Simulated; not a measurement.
**Structures of YRu$_{3}$: which is lowest?**

Plane-wave DFT with scalar-relativistic PAW potentials, cutoff 420 eV, Γ-centred meshes chosen by cell and gap, Gaussian smearing with energies taken to zero width. Every cell was relaxed (cell and atoms) in a run of its own, within the symmetry of its start. Functional: PBE.

Relaxed structures (starts from databases or built by putting these elements on another compound's sites):
A. Fm-3m, 4 atoms in the computed cell, a = 6.425 Å; sites (symmetry × multiplicity) Y m-3m × 4, Ru -43m × 8 + m-3m × 4; start: built
B. Pm-3n, 8 atoms in the computed cell, a = 5.145 Å; sites (symmetry × multiplicity) Y m-3. × 2, Ru -4m.2 × 6; start: built

Q: Rank them by energy. Could pressure change the order?

A:
| structure | group | E − E(lowest) (meV/atom) | V (Å³/atom) | gap on mesh (eV) |
| --- | --- | --- | --- | --- |
| A | Fm-3m | 0.0 | 16.57 | 0.00 |
| B | Pm-3n | 151 | 17.02 | 0.00 |

A is lowest, 151 meV/atom under B. The lowest is also the densest of these, so pressure wouldn't bring one of the others in at first order. Other structures may lie lower than all of these, and vibrations aren't counted.

Timing: of two timed runs behind this (PBE cell relaxation; inputs of 4 to 8 atoms), the shorter took 19 s of wall time and the longer 82 s, on one thread of Arm Neoverse V1. The hosts were shared with other jobs. The program was a development build.
